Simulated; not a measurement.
# Sc started on a Be site and Sc started on a Be site, 4.84 Å apart on the ideal sites in zincblende BeS, 64 atoms, charge 0

All numbers come from an electronic-structure code (PAW, plane waves, no spin–orbit coupling) at the single k point (¼, ¼, ¼) without its symmetry partners. The atoms were relaxed with PBEsol in a fixed cell; other functionals are single points on those atoms unless said otherwise. The valence top and gap of the host come from its small cell on a dense mesh, with the band extrema sought between the mesh points, lined up by the mean potential, PBEsol gap 2.91 eV, r²SCAN gap 3.55 eV.

Relaxed structure:

```
CELL_PARAMETERS angstrom
9.67599 0.00000 0.00000
0.00000 9.67599 0.00000
0.00000 0.00000 9.67599
ATOMIC_POSITIONS crystal
Be 0.99763 0.99926 0.99954
Be 0.00102 0.99951 0.50035
Be 0.00101 0.50009 0.99977
Be 0.49762 0.99927 0.99957
Be 0.50097 0.99947 0.50037
Be 0.50099 0.50004 0.99976
Be 0.24863 0.24820 0.99891
Be 0.24987 0.23808 0.50093
Be 0.24837 0.75088 0.00105
Be 0.24940 0.75992 0.50051
Be 0.74865 0.24823 0.99891
Be 0.74983 0.23803 0.50099
Be 0.74840 0.75091 0.00102
Be 0.74937 0.75998 0.50059
Be 0.24865 0.99864 0.24849
Be 0.24839 0.00077 0.75116
Be 0.24985 0.50073 0.23827
Be 0.24939 0.50030 0.76019
Be 0.74862 0.99864 0.24850
Be 0.74839 0.00081 0.75116
Be 0.74985 0.50070 0.23831
Be 0.74938 0.50026 0.76023
Be 0.99704 0.24035 0.24064
Be 0.99675 0.24943 0.75048
Be 0.99669 0.75020 0.24972
Be 0.99656 0.75809 0.75834
Be 0.49708 0.24033 0.24061
Be 0.49672 0.24945 0.75052
Be 0.49677 0.75019 0.24973
Be 0.49660 0.75809 0.75839
Sc 0.02456 0.49751 0.49782
Sc 0.52463 0.49761 0.49776
S 0.12508 0.12030 0.12058
S 0.12188 0.12320 0.62663
S 0.12187 0.62638 0.12347
S 0.14370 0.64893 0.64918
S 0.62507 0.12029 0.12056
S 0.62185 0.12317 0.62664
S 0.62186 0.62635 0.12343
S 0.64374 0.64899 0.64927
S 0.37767 0.37435 0.12040
S 0.35850 0.36781 0.63307
S 0.37434 0.87577 0.12447
S 0.37702 0.87961 0.62616
S 0.87770 0.37438 0.12040
S 0.85842 0.36774 0.63312
S 0.87433 0.87576 0.12447
S 0.87703 0.87966 0.62617
S 0.37768 0.12012 0.37463
S 0.37433 0.12419 0.87603
S 0.35848 0.63282 0.36803
S 0.37701 0.62589 0.87991
S 0.87770 0.12012 0.37465
S 0.87434 0.12419 0.87605
S 0.85843 0.63280 0.36807
S 0.87704 0.62590 0.87991
S 0.14680 0.34916 0.34944
S 0.12258 0.37400 0.87720
S 0.12257 0.87692 0.37426
S 0.12490 0.87873 0.87900
S 0.64678 0.34916 0.34945
S 0.62257 0.37398 0.87722
S 0.62256 0.87695 0.37427
S 0.62490 0.87874 0.87901
```

Chemical potentials μ are those of reference phases of the elements at zero temperature by the same functional (the usual solids, diamond for C, grey Sn, and the molecules H2, N2, O2, F2, Cl2, Br2 and S8).

```csv
functional,E(defect) − E(host) − Σ nμ + q·E_VBM (eV),monopole (eV),alignment (eV),formation energy at E_F = VBM (eV),moment (μB),"wall time, shared host"
PBEsol,2.49,0.00,0.00,2.49,0 (no spin),36 s on 7 threads of Neoverse-V2 (relaxation)
```

**Question.** Estimate the formation energy and moment that r²SCAN gives on these atoms.

**Answer.** 3.07 eV at E_F = VBM, moment 0 (no spin).

r²SCAN one-electron levels near the gap (the ten most localised at most), from the host's valence top:

```csv
level (eV),spin,filling,atoms sharing it,element of the atom with most weight
-0.10,both,2.00,47.6,spread
-0.03,both,2.00,43.2,spread
3.51,both,2.00,10.0,Sc
3.78,both,0.00,13.9,Sc
3.84,both,0.00,18.3,Sc
```

The charge may sit partly in a band of the host, at the cell's one k point and not at the band edge; then the formation energy is too high and the charge correction doesn't apply as it stands.

The runs had no spin polarisation though PBEsol leaves holes or close levels at the Fermi level; a state of higher spin may be lower.

All elements are taken at their own reference at once; growth conditions shift these energies, within the limits that competing phases set.

One k point and a cell of this size can leave errors of several tenths of an eV in such numbers.
